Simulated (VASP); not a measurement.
# PtSe₂: local potentials

PtSe₂, P-3m1 (no. 164), 3 atoms in the cell. PBEsol, local potentials; PAW potentials Pt, Se (PBE set).

## Input

INCAR.step1:
```
PREC     = Accurate       # precision mode
ENCUT    = 700            # plane-wave cutoff, eV
EDIFF    = 1E-6           # SCF threshold, eV
ISMEAR   = 0              # smearing method
SIGMA    = 0.02           # smearing width, eV
LASPH    = True           # aspherical terms in the spheres
LREAL    = False          # projectors in reciprocal space
ALGO     = Normal         # electronic algorithm
NELM     = 120            # most SCF steps
LWAVE    = True           # write WAVECAR
LCHARG   = False          # write CHGCAR
NBANDS   = 18             # bands
KPAR     = 4            
GGA      = PS             # functional
LMAXMIX  = 4              # l up to which the mixer works
LVHAR    = True          
```

INCAR.step2, as INCAR.step1 but for:
```
- LWAVE = True
- LVHAR = True
+ ISTART = 1
+ LWAVE = False
+ LVTOT = True
```

KPOINTS:
```
Automatic mesh
0
Gamma
  12 12 8
  0 0 0
```

POSCAR:
```
PtSe2
1.0
    3.7240000000      0.0000000000      0.0000000000
   -1.8620000000      3.2250786037      0.0000000000
    0.0000000000      0.0000000000      5.0620000000
Pt Se
1 2
Direct
    0.0000000000      0.0000000000      0.0000000000
    0.6666666667      0.3333333333      0.7500000000
    0.3333333333      0.6666666667      0.2500000000
```

Commands (each step's output is kept before the next begins):
```
cat potpaw_PBE.64/Pt/POTCAR potpaw_PBE.64/Se/POTCAR > POTCAR
cp INCAR.step1 INCAR
mpirun -np 4 vasp_std > vasp.out
mv LOCPOT LOCPOT.hartree
cp INCAR.step2 INCAR
mpirun -np 4 vasp_std > vasp.out
mv LOCPOT LOCPOT.total
```

## Result

- Top filled level over the potential at the emptiest point (eV): -4.16
- Mean exchange-correlation potential (eV): -10.80
- Exchange-correlation potential at the emptiest point (eV): -5.44

Limits: the top filled level is the valence top on the mesh where the run has a gap and the Fermi level where it has none, and both move with the k mesh.

VASP 6.6.1 took 62 s on 4 cores (Intel Xeon Platinum 8488C (Sapphire Rapids)), a shared host.
